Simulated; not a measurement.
An input:

```yaml
crystal:
  lattice:
    - [3.7415318205, 0.0, 0.0]
    - [-1.8707659102, 3.2402616056, 0.0]
    - [0.0, 0.0, 6.0174670506]
  atoms:
    - { symbol: Er, position: [0.3333333333, 0.6666666667, 0.25], spin: 3.283 }
    - { symbol: Er, position: [0.6666666667, 0.3333333333, 0.75], spin: 3.283 }
hamiltonian:
  xc: r2scan
  pseudopotentials:
    kind: paw
    paw:
      Er: "pseudopotentials/Er.paw"
basis:
  ecutwfc: 500
  fft_grid_basis: typed
kpoints:
  mp_grid: { grid: [13, 13, 7], shift: [0, 0, 0] }
magnetization:
  spin_polarized: true
scf:
  occupations: { method: fermi_dirac, width: 0.05 }
output:
  stress: true
```

and its output:

```
Warning: where an SCF of this run starts from atoms to list the orders of its open shells, Er (sites 0, 1, from 0) starts with 2.52 μB on its 4f shell and 0.52 μB on its 5d shell, in the place of the 3.28 μB that the deck gives it: its open shells can hold no more by Hund's first rule. To start from spheres of the given moment, type scf.initial_density.shell_occupations: []
Engine: dft, x86_64-unknown-linux-gnu
Pseudopotentials: kind: paw
Pseudopotential: Er, paw, valence charge 22, recommended cutoff 500 eV (meta_gga) 
Functional definition: r2SCAN
  parameter k0 = 0.174
  parameter k1 = 0.065
  parameter a1 = 4.9479
  exchange = r2scan_x(k0 = k0, k1 = k1, a1 = a1)
  correlation = r2scan_c
Crystal: 2 atoms, lattice volume = 72.953 Å³
Basis set: ecut = 500 eV, 1809 PW (Γ), exchange–correlation on 120×120×180 points (64 copies of the dense FFT grid, shifted against one another)
Bands: 31, of which v1, the nominal top of the filled ones, is band 22 counted from 1 (21 counted from 0)
Symmetry: 24 space group operations
Space group: P63/mmc (ITA 194), of the structure as read, at distance tolerance 4.2e-5 Å
Magnetic group: BNS 194.263 (UNI 1493), of the structure as read, at distance tolerance 4.2e-5 Å
k-points: 84 of 1183
Non-local potential: Er, projectors of the file, l = 0: 3, l = 1: 2, l = 2: 2, l = 3: 3
PAW form: soft (Blöchl's): semilocal exchange-correlation on the pseudo side does not see the compensation charge
PAW frozen core: Er, regenerated for the run's functional (the file was generated under x = pbe(κ = 0.804, μ = 0.2195149727645171), c = pbe(β = 0.06672455060314922))
PAW one-centre angular grid: Er, 2702 points (default); XC on 160 Gauss nodes
Initial density: superposition of atomic densities (chi_scale 0.1, normalization cell)
Starting moments: Σ|m| = 6.566 μB on 2 of 2 sites
Initial wavefunctions: pseudopotential atomic-orbital guess
Functional: x = r2scan, c = r2scan; τ floored in thin density (d = 2e-4 eV/Å³)
iter 1 solved again at ethr=2.66e-4 eV; its pass at ethr=3.10e-3 eV (dr2=1.17e-1 eV) is discarded
SCF iter   1: F=—  HF=-24194.567650 eV  |F-HF|=—  |Δ(HF+E_count)|=         —  Δρ=1.11e-2 (↑9.12e-3 ↓1.11e-2)  dr2=1.17e-1  dr2_τ=4.09e-3  dr2_m=3.70e-2  M=5.564 μB ∫|m|=5.564 μB  β_m=1.00  ethr=2.66e-4  ⟨swp⟩=1.6  Hψ=25599  notcnv=0
Mixer restart at iter 1: flushing history
spin=Collinear: Kerker preconditioning applied to the charge; magnetization (m = ρ↑ − ρ↓) channel mixes plain (no charge-response kernel on spin).
...
SCF iter   4: F=-24199.105145 eV  HF=-24199.105145 eV  |F-HF|=6.30e-8  |Δ(HF+E_count)|=   1.35e-9  Δρ=1.12e-5 (↑1.89e-6 ↓1.12e-5)  dr2=8.77e-8  dr2_τ=6.08e-11  dr2_m=1.80e-8  M=7.043 μB ∫|m|=7.089 μB  ethr=7.30e-11  ⟨swp⟩=3.6  Hψ=67878  notcnv=0
SCF 5 converged in 4 iterations: F = -24199.105145 eV  dr2 = 8.77e-8
Symmetry: 2 space group operations
k-points: 322 of 1183 (time reversal used)
iter 1 solved again at ethr=1.99e-10 eV; its pass at ethr=2.27e-6 eV (dr2=8.77e-8 eV) is discarded
SCF iter   1: F=-24199.105145 eV  HF=-24199.105145 eV  |F-HF|=6.31e-8  |Δ(HF+E_count)|=         —  Δρ=1.12e-5 (↑1.89e-6 ↓1.12e-5)  dr2=8.78e-8  dr2_τ=6.08e-11  dr2_m=1.80e-8  M=7.043 μB ∫|m|=7.089 μB  ethr=1.99e-10  ⟨swp⟩=1.0  Hψ=113801  notcnv=0
spin=Collinear: Kerker preconditioning applied to the charge; magnetization (m = ρ↑ − ρ↓) channel mixes plain (no charge-response kernel on spin).
SCF iter   2: F=-24199.105140 eV  HF=-24199.105148 eV  |F-HF|=8.18e-6  |Δ(HF+E_count)|=   3.06e-6  Δρ=1.51e-4 (↑6.01e-5 ↓1.51e-4)  dr2=1.57e-5  dr2_τ=1.11e-7  dr2_m=3.30e-6  M=7.043 μB ∫|m|=7.090 μB  ethr=2.27e-6  ⟨swp⟩=1.6  Hψ=106827  notcnv=0
SCF iter   3: F=-24199.105151 eV  HF=-24199.105153 eV  |F-HF|=2.19e-6  |Δ(HF+E_count)|=   4.47e-6  Δρ=5.27e-5 (↑1.46e-5 ↓5.27e-5)  dr2=2.01e-6  dr2_τ=5.98e-9  dr2_m=4.70e-7  M=7.043 μB ∫|m|=7.089 μB  ethr=1.02e-7  ⟨swp⟩=2.1  Hψ=53266  notcnv=0
SCF iter   4: F=-24199.105153 eV  HF=-24199.105153 eV  |F-HF|=1.44e-7  |Δ(HF+E_count)|=   7.33e-7  Δρ=1.06e-5 (↑3.51e-6 ↓1.06e-5)  dr2=9.02e-8  dr2_τ=7.64e-10  dr2_m=1.50e-8  M=7.043 μB ∫|m|=7.089 μB  ethr=2.27e-10  ⟨swp⟩=3.4  Hψ=77183  notcnv=0
SCF iter   5: F=-24199.105155 eV  HF=-24199.105155 eV  |F-HF|=4.33e-8  |Δ(HF+E_count)|=   1.59e-6  Δρ=7.61e-6 (↑4.19e-6 ↓7.61e-6)  dr2=5.81e-8  dr2_τ=1.06e-9  dr2_m=8.23e-9  M=7.043 μB ∫|m|=7.089 μB  ethr=2.27e-10  ⟨swp⟩=2.8  Hψ=85463  notcnv=0
SCF iter   6: F=-24199.105158 eV  HF=-24199.105158 eV  |F-HF|=4.95e-8  |Δ(HF+E_count)|=   3.13e-6  Δρ=7.42e-6 (↑6.00e-6 ↓7.42e-6)  dr2=7.44e-8  dr2_τ=2.99e-9  dr2_m=9.02e-9  M=7.044 μB ∫|m|=7.089 μB  ethr=2.27e-10  ⟨swp⟩=2.4  Hψ=84916  notcnv=0
SCF iter   7: F=-24199.105158 eV  HF=-24199.105158 eV  |F-HF|=8.51e-8  |Δ(HF+E_count)|=   2.14e-7  Δρ=8.84e-6 (↑1.42e-6 ↓8.84e-6)  dr2=8.15e-8  dr2_τ=7.33e-11  dr2_m=1.19e-8  M=7.044 μB ∫|m|=7.089 μB  ethr=2.27e-10  ⟨swp⟩=1.5  Hψ=58276  notcnv=0
SCF iter   8: F=-24199.105158 eV  HF=-24199.105158 eV  |F-HF|=7.23e-9  |Δ(HF+E_count)|=  3.27e-10  Δρ=2.77e-6 (↑4.12e-7 ↓2.77e-6)  dr2=7.08e-9  dr2_τ=7.00e-12  dr2_m=1.18e-9  M=7.044 μB ∫|m|=7.089 μB  ethr=2.27e-10  ⟨swp⟩=1.1  Hψ=42798  notcnv=0
an SCF along what the orbitals of the run's state read of its open shells (or to have them read: on a GPU, or by another smearing), with 22 of the crystal's symmetry operations given up (322 k-points in place of 84), reached no lower state that the run goes on to. This is no proof of a minimum
k-points: 592 of 1183
iter 1 solved again at ethr=1.99e-10 eV; its pass at ethr=2.27e-6 eV (dr2=8.78e-8 eV) is discarded
SCF iter   1: F=-24199.105145 eV  HF=-24199.105145 eV  |F-HF|=6.30e-8  |Δ(HF+E_count)|=         —  Δρ=1.12e-5 (↑1.89e-6 ↓1.12e-5)  dr2=8.78e-8  dr2_τ=6.09e-11  dr2_m=1.80e-8  M=7.043 μB ∫|m|=7.089 μB  ethr=1.99e-10  ⟨swp⟩=1.0  Hψ=210277  notcnv=0
spin=Collinear: Kerker preconditioning applied to the charge; magnetization (m = ρ↑ − ρ↓) channel mixes plain (no charge-response kernel on spin).
SCF iter   2: F=-24199.105127 eV  HF=-24199.105143 eV  |F-HF|=1.70e-5  |Δ(HF+E_count)|=   1.72e-6  Δρ=2.25e-4 (↑7.19e-5 ↓2.25e-4)  dr2=2.42e-5  dr2_τ=1.32e-7  dr2_m=5.82e-6  M=7.044 μB ∫|m|=7.090 μB  ethr=2.27e-6  ⟨swp⟩=1.7  Hψ=198227  notcnv=0
SCF iter   3: F=-24199.105137 eV  HF=-24199.105147 eV  |F-HF|=9.25e-6  |Δ(HF+E_count)|=   3.06e-6  Δρ=1.08e-4 (↑3.94e-5 ↓1.08e-4)  dr2=8.81e-6  dr2_τ=4.88e-8  dr2_m=1.26e-6  M=7.044 μB ∫|m|=7.090 μB  ethr=1.88e-7  ⟨swp⟩=1.2  Hψ=104449  notcnv=0
SCF iter   4: F=-24199.105145 eV  HF=-24199.105145 eV  |F-HF|=1.73e-7  |Δ(HF+E_count)|=   1.26e-6  Δρ=1.59e-5 (↑9.41e-6 ↓1.59e-5)  dr2=3.54e-7  dr2_τ=4.15e-9  dr2_m=3.66e-8  M=7.043 μB ∫|m|=7.089 μB  ethr=4.25e-8  ⟨swp⟩=1.4  Hψ=79542  notcnv=0
SCF iter   5: F=-24199.105150 eV  HF=-24199.105150 eV  |F-HF|=7.87e-7  |Δ(HF+E_count)|=   5.05e-6  Δρ=2.95e-5 (↑4.51e-6 ↓2.95e-5)  dr2=6.32e-7  dr2_τ=6.48e-10  dr2_m=1.23e-7  M=7.043 μB ∫|m|=7.089 μB  ethr=1.58e-9  ⟨swp⟩=2.2  Hψ=125822  notcnv=0
```

The calculation hadn't finished when its time ran out.

Open f shells have many self-consistent states, so the state found may not be the lowest.

The r2SCAN equation of state behind this (2 atoms in its input) was stopped at its time limit after 14 min of wall time on 4 threads (processor not recorded). The program was a development build.
